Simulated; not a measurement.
Here is a calculation.

Contents of input.yaml:

```yaml
crystal:
  lattice:
    - [3.30628789, 0.0, 0.0]
    - [0.0, 3.35484189, 0.0]
    - [0.0, 0.0, 2.94334259]
  atoms:
    - { symbol: Zr, position: [0.0, 0.5, 0.14302014] }
    - { symbol: B, position: [0.5, 0.0, 0.76846692] }
hamiltonian:
  xc: pbe
  pseudopotentials: { kind: paw }
kpoints:
  mp_grid: { grid: [8, 8, 9] }
scf:
  occupations: { method: gaussian, width: 0.014 }
output:
  forces: true
  stress: true
  eigenvalues: true
```

Potentials or basis: built-in PAW.

The run is started by

```bash
$ dft run input.yaml --threads 2 --pin off --max-ram 5632MiB --backend cpu --events-out ev --progress --plain --runs-dir out
```

(1) What does it give for the pressure?

(2) What does it give for the largest force?

## Answers

(1) -16.3 GPa.

(2) 0.205 eV/Å.

Caveat: so large a pressure means that the cell lies far from this level's equilibrium, or that cutoff or potentials fall short.

Cost: the PBE single point behind this (2 atoms in its input) took 4.5 s of wall time on 2 threads of Intel Xeon at 2.5 GHz (Skylake/Cascade Lake), with a peak memory of 0.38 GiB. The host was shared, and the program was a development build.
